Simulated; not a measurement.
Computed with DFT PBE, scalar-relativistic, plane waves, PAW. All cells share a 420 eV cutoff and Γ-centred k meshes spaced at most about 0.3 Å⁻¹ (about 0.25 or finer for metals, 2π included). No spin polarisation in the final relaxations.

Temperature and zero-point effects are left out. All come from trial cells, and lower structures may exist.

Question: Order these relaxed structures of Tl₂S₃ by energy, lowest first, with the energy over the lowest of them.
A.

```
Tl S
1.0
     3.17311   -2.83047    0.00000
     3.17311    2.83047    0.00000
    -1.00858    0.00000    7.00751
Tl S
2 3
Direct
  0.20728 0.20728 0.77812
  0.79272 0.79272 0.22188
  0.74782 0.74782 0.78984
  0.25218 0.25218 0.21016
  0.50000 0.50000 0.50000
```

B.

```
Tl S
1.0
     5.45225    0.00000    0.00000
     0.00000    5.45225    0.00000
     0.00000    0.00000    4.67213
Tl S
2 3
Cartesian
  0.0000 2.7261 0.0000
  2.7261 0.0000 0.0000
  0.0000 0.0000 1.3659
  0.0000 0.0000 3.3063
  2.7261 2.7261 2.3361
```

C.

```
Tl S
1.0
     5.95521    0.00000    0.00000
     0.00000    5.95521    0.00000
     0.00000    0.00000    4.44272
Tl S
2 3
Cartesian
  0.0000 2.9776 0.0000
  2.9776 0.0000 0.0000
  0.0000 0.0000 2.2214
  2.9776 2.9776 1.0079
  2.9776 2.9776 3.4348
```

D.

```
Tl S
1.0
     5.10368    0.00000    0.00000
    -2.55184    4.41992    0.00000
     0.00000    0.00000    6.93115
Tl S
2 3
Direct
  0.33333 0.66667 0.32206
  0.66667 0.33333 0.67794
  0.26680 0.26680 0.00000
  0.73320 0.00000 0.00000
  0.00000 0.73320 0.00000
```

Answer: A (0 meV/atom), B (164 meV/atom), D (188 meV/atom), C (270 meV/atom). Forms: A C2/m; B P4/mmm; D P321; C P4/mmm. Counting S atoms around Tl (those within 1.25 times the shortest such distance or 1.15 times the sum of covalent radii; a plus sign parts nearer from farther groups; the shortest distance is added where it is long for a bond): A has Tl 5+1; B has Tl 4+4 from 3.0 Å; D has Tl 3; C has Tl 4+4 from 3.1 Å. A holds S–S units of three or more atoms (shortest 2.40 Å); B holds S–S pairs (shortest 1.94 Å); D holds S–S units of three or more atoms (shortest 2.36 Å); C holds S–S pairs (shortest 2.02 Å).

Weakly bound directions are ill-defined at this level, which has no dispersion term (P321), and this can change margins and order among such cells. These runs have no spin–orbit coupling, which can matter for Tl. Cells relaxed within their symmetry can be saddle points. Some types were kept out of the candidates beforehand, so the set may lack a known form.

Run times: 4 of the runs behind this (PBE cell relaxation; inputs of 5 atoms) took 68 s to 3.9 min of wall time each, on one thread of Arm Neoverse V1. Launch command: `dft run input.yaml --threads 1 --pin off --max-ram 2560MiB --backend cpu --events-out ev --progress --plain --runs-dir out`. The hosts were shared, so the times are rough. The program was a development build.
